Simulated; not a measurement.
Level of theory: DFT PBE, scalar-relativistic, plane waves, PAW. Cutoff 420 eV, Γ-centred meshes of about 0.25 Å⁻¹ or finer for metals and 0.3 Å⁻¹ for insulators (2π included), Gaussian smearing. No spin polarisation.

Temperature and zero-point effects are left out.

Two forms of In5Sb were relaxed alike.

A.

```yaml
crystal:
  lattice:
    - [3.35189, 0.00000, 0.00000]
    - [0.00000, 3.35189, 0.00000]
    - [0.00000, 0.00000, 14.86699]
  atoms:
    - { symbol: In, position: [0.50000, 0.50000, 0.16624] }
    - { symbol: In, position: [0.00000, 0.00000, 0.33561] }
    - { symbol: In, position: [0.50000, 0.50000, 0.83376] }
    - { symbol: In, position: [0.00000, 0.00000, 0.66439] }
    - { symbol: In, position: [0.50000, 0.50000, 0.50000] }
    - { symbol: Sb, position: [0.00000, 0.00000, 0.00000] }
```

B.

```yaml
crystal:
  lattice:
    - [5.99028, 0.00000, 0.00000]
    - [-2.99514, 5.18773, 0.00000]
    - [0.00000, 0.00000, 5.36659]
  atoms:
    - { symbol: In, position: [0.33333, 0.66667, 0.50000] }
    - { symbol: In, position: [0.00000, 0.66789, 0.00000] }
    - { symbol: In, position: [0.66789, 0.00000, 0.00000] }
    - { symbol: In, position: [0.33211, 0.33211, 0.00000] }
    - { symbol: In, position: [0.66667, 0.33333, 0.50000] }
    - { symbol: Sb, position: [0.00000, 0.00000, 0.50000] }
```

Task: Which is lower in energy, and by how much?

Result: A is lower, by 16 meV/atom. A has In and Sb ordered on fcc sites, space group P4/mmm (No. 123), 27.8 Å³/atom and no gap on its mesh; B has In and Sb ordered on hcp sites, space group P-62m (No. 189), 27.8 Å³/atom and no gap. Counting In atoms around Sb (those within 1.25 times the shortest such distance or 1.15 times the sum of covalent radii, 1.27 where that leaves under three; the shortest distance is added where it exceeds 1.18 times the sum of covalent radii), A has Sb 8 from 3.4 Å and B has Sb 12 from 3.3 Å. In A, In on a site of symmetry 4mm is surrounded by 8 In at 3.35–3.46 Å and 4 Sb at 3.42 Å; around In on a second site of symmetry 4mm lie 12 In at 3.35–3.46 Å; around Sb lie 4 Sb at 3.35 Å and 8 In at 3.42 Å; 1 more site not described. In B, In on a site of symmetry -6 is surrounded by 9 In at 3.35–3.46 Å and 3 Sb at 3.46 Å; In on a site of symmetry m2m is surrounded by 2 Sb at 3.34 Å and 10 In at 3.35–3.46 Å; Sb is surrounded by 12 In at 3.34–3.46 Å. Both come from trial cells of a structure search.

The k mesh leaves some 4 meV/atom of noise in the energy of each metallic cell. Spin–orbit coupling, which can matter for Sb, is left out. With atoms moved at random, B went lower on a coarse mesh, which no converged run confirmed. Other cells relaxed within their symmetry can be saddle points.

Wall times, where recorded: PBE cell relaxation (2 runs, 6 atoms), 46 to 65 s each on one thread; PBE phonon run, 4.7 min on 3 threads. They ran on Intel Xeon 6975P-C (Granite Rapids). Launch command of the longest: `dft run input.yaml --threads 3 --pin off --max-ram 7680MiB --backend cpu --events-out ev --progress --plain --runs-dir out`. Each time covers all that its run computed. The hosts were shared, so the times are rough. The program was a development build.
